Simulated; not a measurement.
Method: DFT PBE, scalar-relativistic, plane waves, PAW. All cells share a 420 eV cutoff and Γ-centred k meshes spaced at most about 0.3 Å⁻¹ (about 0.25 or finer for metals, 2π included). Spin is collinear in cells that carry moments; the others ran without spin or lost their moments.

All energies are static (0 K, no zero-point motion).

Question: Order these relaxed structures of TiIn5 by energy, lowest first, with the energy over the lowest of them.
A. (parallel moments up to 1.9 μB) Space group P6/mmm (No. 191), hexagonal, a = 5.789 Å, c = 5.763 Å. Ti has 6 In at 3.34 Å; In on a site of symmetry mmm is surrounded by 4 In at 2.89 Å and 4 In at 3.33 Å; In on a site of symmetry -6m2 has 9 In at 3.33–3.34 Å and 3 Ti at 3.34 Å.
B. (parallel moments up to 0.6 μB) Space group P-62m (No. 189), hexagonal, a = 6.040 Å, c = 4.676 Å. Ti is surrounded by 6 In at 2.98 Å and 6 In at 3.49 Å; around In on a site of symmetry -6 lie 6 In at 3.14 Å, 3 Ti at 3.49 Å and 3 In at 3.49 Å; around In on a site of symmetry m2m lie 2 Ti at 2.98 Å, 6 In at 3.14–3.19 Å and 4 In at 3.64 Å.
C. (parallel moments up to 1.6 μB) Space group F-43m (No. 216), cubic, a = 8.474 Å. Ti is surrounded by 16 In at 3.51–3.67 Å; In on a site of symmetry 3m is surrounded by 6 In at 2.99–3.00 Å, 3 Ti at 3.51 Å and 3 In at 3.51 Å; In on a site of symmetry -43m has 12 In at 3.51 Å and 4 Ti at 3.67 Å.
D. (no moments) Space group I4/mmm (No. 139), tetragonal, a = 7.961 Å, c = 6.092 Å. Around Ti lie 4 In at 2.76 Å and 2 In at 3.05 Å; around In on a site of symmetry m2m lie 1 Ti at 2.76 Å, 1 In at 2.87 Å and 2 In at 3.05 Å; In on a site of symmetry 4/mmm has 4 In at 2.87 Å and 2 Ti at 3.05 Å.

Answer: B (0 meV/atom), C (138 meV/atom), D (205 meV/atom), A (289 meV/atom). Counting all near atoms (those within 1.25 times the shortest distance at each site; a plus sign parts nearer from farther groups; a slash parts the counts of unlike sites): B has Ti 6+6, In 6+6/8+4; C has Ti 16, In 6+6/16; D has Ti 4+2, In 4/6; A has Ti 6+12, In 4+4/12. All come from invented guesses. Even the lowest of the cells shown lies +0.13 eV/atom against the elements.

Another magnetic order may lie lower. Cells relaxed within their symmetry can be saddle points. Some candidate types were left out of the draw beforehand, so a known form may be missing.
